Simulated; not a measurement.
# ThSi (FeB type): a single-point run

Wanted: a converged single-point run for ThSi (FeB type), and a check of what comes out. The structure is shown as the input types it.

Method: Kohn-Sham DFT, with the functional, basis and potentials that each input names (as first typed).

**1. The system as given**

It takes space group Pnma (No. 62, orthorhombic). The conventional cell has a = 7.924 Å, b = 4.157 Å, c = 5.900 Å, α = 90.00°, β = 90.00°, γ = 90.00°. Around Th (site symmetry m) lie 7 Si at 3.05 to 3.21 Å. Si (site symmetry m) has 2 Si at 2.64 Å and 7 Th at 3.05 to 3.21 Å as nearest neighbours.

Structure file:

```
Th Si
1.0
     7.92393    0.00000    0.00000
     0.00000    4.15733    0.00000
     0.00000    0.00000    5.89965
Th Si
4 4
Direct
  0.82025 0.25000 0.12427
  0.32025 0.25000 0.37573
  0.17975 0.75000 0.87573
  0.67975 0.75000 0.62427
  0.96181 0.25000 0.62822
  0.46181 0.25000 0.87178
  0.03819 0.75000 0.37178
  0.53819 0.75000 0.12822
```

**2. The calculation**

input.yaml reads:

```yaml
crystal:
  lattice:
    - [7.9239293736, 0.0, 0.0]
    - [0.0, 4.1573316375, 0.0]
    - [0.0, 0.0, 5.8996461092]
  atoms:
    - { symbol: Th, position: [0.8202495778, 0.25, 0.1242680722] }
    - { symbol: Th, position: [0.3202495778, 0.25, 0.3757319278] }
    - { symbol: Th, position: [0.1797504222, 0.75, 0.8757319278] }
    - { symbol: Th, position: [0.6797504222, 0.75, 0.6242680722] }
    - { symbol: Si, position: [-0.0381878036, 0.25, 0.6282177568] }
    - { symbol: Si, position: [0.4618121964, 0.25, 0.8717822432] }
    - { symbol: Si, position: [1.0381878036, 0.75, 0.3717822432] }
    - { symbol: Si, position: [0.5381878036, 0.75, 0.1282177568] }
basis:
  ecutwfc: 420
  ecutrho_ratio: 4
kpoints:
  mp_grid: { grid: [4, 8, 6] }
hamiltonian:
  xc: pbe
  hubbard: { sites: [{ species: Th, l: f, u_eff: 40.0 }] }
scf:
  occupations: { method: gaussian, width: 0.05 }
  max_iter: 80
output:
  forces: true
  stress: true
```

Started as:

```console
$ dft run input.yaml --threads 4 --pin off --max-ram 8192MiB --backend cpu --events-out ev --progress --plain --runs-dir out
```

Q: Will this input give a usable result? If not, why, and what should change?

This run ends as converged, with warnings (filled band counts differ across k points). That alone doesn't make the input a sound one.

In the input, hamiltonian.hubbard.sites is [{species: Th, l: f, u_eff: 40.0}]. A U of this value distorts the shell's occupations and the levels near the Fermi energy.

To check: delete hamiltonian.hubbard.sites.

Run times: of two timed runs behind this (inputs of 8 atoms), the shorter needed 15 s of wall time and the longer 72 s, on 4 threads of Arm Neoverse V1. Of these: PBE single point, 72 s. The hosts were shared with other jobs. The program was a development build.
